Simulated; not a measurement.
# NaVAsO5: Contact hyperfine fields

Cell: a Materials Project structure (computed, not necessarily an observed phase), its atoms then relaxed with PBE in this cell.

```
CELL_PARAMETERS angstrom
6.80705 0.00000 0.00000
0.00000 8.87978 0.00000
-3.00440 0.00000 6.55907
ATOMIC_POSITIONS crystal
Na 0.24228 0.57925 0.23052
Na 0.75772 0.07925 0.26948
Na 0.75772 0.42075 0.76948
Na 0.24228 0.92075 0.73052
V 0.74488 0.73933 0.52353
V 0.25512 0.23933 0.97647
V 0.25512 0.26067 0.47647
V 0.74488 0.76067 0.02353
As 0.24945 0.56485 0.74789
As 0.75055 0.06485 0.75211
As 0.75055 0.43515 0.25211
As 0.24945 0.93515 0.24789
O 0.43388 0.69220 0.90270
O 0.56612 0.19220 0.59730
O 0.56612 0.30780 0.09730
O 0.43388 0.80780 0.40270
O 0.63714 0.54331 0.38004
O 0.36286 0.04331 0.11996
O 0.36286 0.45669 0.61996
O 0.63714 0.95669 0.88004
O 0.75292 0.69007 0.74811
O 0.24708 0.19007 0.75189
O 0.24708 0.30993 0.25189
O 0.75292 0.80993 0.24811
O 0.84509 0.95566 0.60891
O 0.15491 0.45566 0.89109
O 0.15491 0.04434 0.39109
O 0.84509 0.54434 0.10891
O 0.05120 0.82161 0.07987
O 0.94880 0.32161 0.42013
O 0.94880 0.17839 0.92013
O 0.05120 0.67839 0.57987
```

Sites (sets of like atoms) are named by element and the number of their first atom in this list.

The numbers come from a DFT calculation (PBE, plane waves and PAW, scalar-relativistic, collinear spin, 420 eV cutoff, Γ-centred 6×4×5 k-points, Fermi–Dirac smearing 0.05 eV). Start moments as typed (μB): 0 0 0 0 -1 1 1 -1 0 0 0 0 0 0 0 0 0 0 0 0 0 0 0 0 0 0 0 0 0 0 0 0 by atom.

B_c = (2μ₀/3)μB(ρ↑ − ρ↓), with the spin density averaged over the Thomson radius around the nucleus, 7.77 T per e/Å³, positive along the up direction of the run. The valence column is what the valence and semicore waves of the PAW files give as listed; the rest comes from solving these waves and the inner shells again in each spin's potential.

Problem. Give the site moments and the Fermi-contact fields.

Solution. The cell's net moment is 0.00 μB. One atom of each set is listed; on Na, V, As, O13, O17, O21, O25 and O29 some atoms of the set carry the same values with the opposite sign.

```json
{"site": "Na", "atom": "1", "m (μB)": "0.00", "B_c (T)": "-0.2", "valence column (T)": "-0.2", "rest (T)": "0.0"}
{"site": "V", "atom": "5", "m (μB)": "-0.67", "B_c (T)": "8.2", "valence column (T)": "-4.6", "rest (T)": "12.8"}
{"site": "As", "atom": "9", "m (μB)": "0.00", "B_c (T)": "5.6", "valence column (T)": "5.4", "rest (T)": "0.2"}
{"site": "O13", "atom": "13", "m (μB)": "0.00", "B_c (T)": "0.4", "valence column (T)": "0.4", "rest (T)": "0.0"}
{"site": "O17", "atom": "17", "m (μB)": "0.00", "B_c (T)": "-0.2", "valence column (T)": "-0.1", "rest (T)": "-0.1"}
{"site": "O21", "atom": "21", "m (μB)": "0.07", "B_c (T)": "0.6", "valence column (T)": "1.6", "rest (T)": "-0.9"}
{"site": "O25", "atom": "25", "m (μB)": "0.00", "B_c (T)": "-0.2", "valence column (T)": "-0.2", "rest (T)": "0.0"}
{"site": "O29", "atom": "29", "m (μB)": "-0.01", "B_c (T)": "0.4", "valence column (T)": "0.3", "rest (T)": "0.1"}
```

The magnetic order is the one that the run reached from its start moments, not necessarily the measured one. Semilocal functionals underestimate core polarisation, so for a given moment the contact field on a magnetic ion comes out too small, by up to a factor of two. Orbital and dipolar fields are left out; they are small for half-filled shells and for d³ or d⁸ ions in regular octahedra, but can rival the contact field on other open-shell ions. The positions come from a relaxation that may have had another order of the moments. Fields under about 2 T can be off by more than a tenth.

Cost: the run behind this (32 atoms in its input) took 9.9 min (wall time) on 4 threads of Arm Neoverse V1, with a peak memory of 4.5 GiB. Command: `dft run input.yaml --threads 4 --pin off --max-ram 8192MiB --backend cpu --events-out ev --progress --plain --runs-dir out`. The host was shared, and the program was a development build.
